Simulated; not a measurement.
An input:

```yaml
crystal:
  lattice:
    - [0.0, 1.9996579419, 1.9996579419]
    - [1.9996579419, 0.0, 1.9996579419]
    - [1.9996579419, 1.9996579419, 0.0]
  atoms:
    - { symbol: Ag, position: [0.0, 0.0, 0.0] }
hamiltonian:
  xc: lda
  pseudopotentials:
    kind: paw
    paw:
      Ag: "pseudopotentials/Ag.paw"
basis:
  ecutwfc: 420
  fft_grid_basis: typed
kpoints:
  mp_grid: { grid: [13, 13, 13], shift: [0, 0, 0] }
magnetization:
  spin_polarized: false
scf:
  occupations: { method: cold, width: 0.3 }
  lower_state_search: "off"
output:
  stress: true
```

Output

```
Warning: the record states the generating functional pbe (its physics header spells it `PBE`), which answers neither for hamiltonian.xc's functional nor for the lda family's — results may be inconsistent (PPs are generated against a specific XC)
Engine: dft, x86_64-unknown-linux-gnu
Pseudopotentials: kind: paw
Pseudopotential: Ag, paw, valence charge 19, recommended cutoff 420 eV (normal) 
Functional definition: SPW92
  exchange = slater_x
  correlation = pw_c
Crystal: 1 atoms, lattice volume = 15.992 Å³
Basis set: ecut = 420 eV, 331 PW (Γ)
Bands: 14, of which v1, the nominal top of the filled ones, is band 10 counted from 1 (9 counted from 0)
Symmetry: 48 space group operations
Space group: Fm-3m (ITA 225), of the structure as read, at distance tolerance 2.5e-5 Å
k-points: 84 of 2197
Non-local potential: Ag, projectors of the file, l = 0: 3, l = 1: 2, l = 2: 2, l = 3: 1
PAW form: soft (Blöchl's): semilocal exchange-correlation on the pseudo side does not see the compensation charge
PAW frozen core: Ag, regenerated for the run's functional, and the local potential with it (the file was generated under x = pbe(κ = 0.804, μ = 0.2195149727645171), c = pbe(β = 0.06672455060314922))
PAW one-centre angular grid: Ag, 590 points (default); XC on 64 Gauss nodes
Initial density: superposition of atomic densities (neutral atoms: chi_scale 0, normalization atom), corrected by the library's trained network
Initial wavefunctions: pseudopotential atomic-orbital guess
Functional: x = slater, c = lda
SCF iter   1: F=—  HF=-7458.163750 eV  |F-HF|=—  |Δ(HF+E_count)|=         —  Δρ=1.43e-2  dr2=2.75e-2  ethr=1.77e-3  ⟨swp⟩=4.1  Hψ=5465  notcnv=0
SCF iter   2: F=—  HF=-7458.156301 eV  |F-HF|=—  |Δ(HF+E_count)|=   7.45e-3  S|Δr|=    0.00e0  Δρ=6.94e-3  dr2=4.62e-3  ethr=1.45e-4  ⟨swp⟩=2.7  Hψ=2544  notcnv=0
SCF iter   3: F=—  HF=-7458.154832 eV  |F-HF|=—  |Δ(HF+E_count)|=   1.47e-3  S|Δr|=    0.00e0  Δρ=2.08e-3  dr2=1.42e-4  ethr=2.43e-5  ⟨swp⟩=2.1  Hψ=1654  notcnv=0
SCF iter   4: F=—  HF=-7458.154810 eV  |F-HF|=—  |Δ(HF+E_count)|=   2.26e-5  S|Δr|=    0.00e0  Δρ=1.25e-4  dr2=1.92e-6  ethr=7.47e-7  ⟨swp⟩=2.0  Hψ=1309  notcnv=0
SCF iter   5: F=—  HF=-7458.154798 eV  |F-HF|=—  |Δ(HF+E_count)|=   1.22e-5  S|Δr|=    0.00e0  Δρ=1.58e-5  dr2=2.58e-8  ethr=5.26e-10  ⟨swp⟩=4.0  Hψ=3623  notcnv=0
SCF iter   6: F=-7458.154798 eV  HF=-7458.154798 eV  |F-HF|=2.56e-10  |Δ(HF+E_count)|=   6.01e-9  S|Δr|=    0.00e0  Δρ=1.80e-6  dr2=3.39e-10  ethr=1.36e-10  ⟨swp⟩=2.0  Hψ=3507  notcnv=0
SCF 1 converged in 6 iterations: F = -7458.154798 eV  dr2 = 3.39e-10
SCF converged after 6 iterations
Stability not checked: this state was not tested for a lower state beside it, because cold or Methfessel-Paxton smearing, or corrected tetrahedra, fill the levels in a way that the test cannot read (fill_not_monotonic; see scf.lower_state_search)
Free energy (F): -7458.154798 eV
Harris-Foulkes:  -7458.154798 eV  (|F-HF|=2.56e-10)
Internal energy: -7458.152314 eV  (E = F + TS)
E sigma→0 (E₀):  -7458.153970 eV
Entropy (-TS):   -0.002484 eV (-2.484 meV/atom)
Fermi energy:    18.633689 eV
--- Per-component energies (eV) ---
  E_band       = -215.359803
  E_kinetic    = 528.321869
  E_local      = -2096.987161  (includes V_loc(G=0)·N_el)
  E_nonlocal   = 86.151806
  E_hartree    = 957.661761
  E_xc         = -184.340937
  E_vxc        = -235.468829  (∫ρ·V_xc dr)
  E_paw        = -3770.005064  (= ΣΔE_a)
  E_vpaw       = -412.702350  (= ΣTr[D̂ρ^β])
  E_aug_tail   = 0.000244  (compensation charges beyond the density's cutoff)
  E_ewald      = -2979.679640
  E_core_change = 0.724807  (= ΣΔE_core)
  E_smearing   = -0.002484  (= −TS)
  E_closure    = 0.000000  (closes the sum)
  Σ components = -7458.154798   (vs F -7458.154798, Δ=0.00e0)
--- Stress (GPa, compression-positive) ---
       -0.044172      -0.000000       0.000000
       -0.000000      -0.044172       0.000000
        0.000000       0.000000      -0.044172
  P = ⅓ Tr σ = -0.0442 GPa (-0.442 kbar)
```

Launched by

```sh
dft run input.yaml --threads 2 --pin off --max-ram 5120MiB --backend cpu --events-out ev --progress --plain --runs-dir out
```

On 2 threads of Intel(R) Xeon(R) 6975P-C (Granite Rapids) (shared host) this took about 0.53 s of wall time and 0.84 s of CPU time, with 0.4 GiB at the peak.
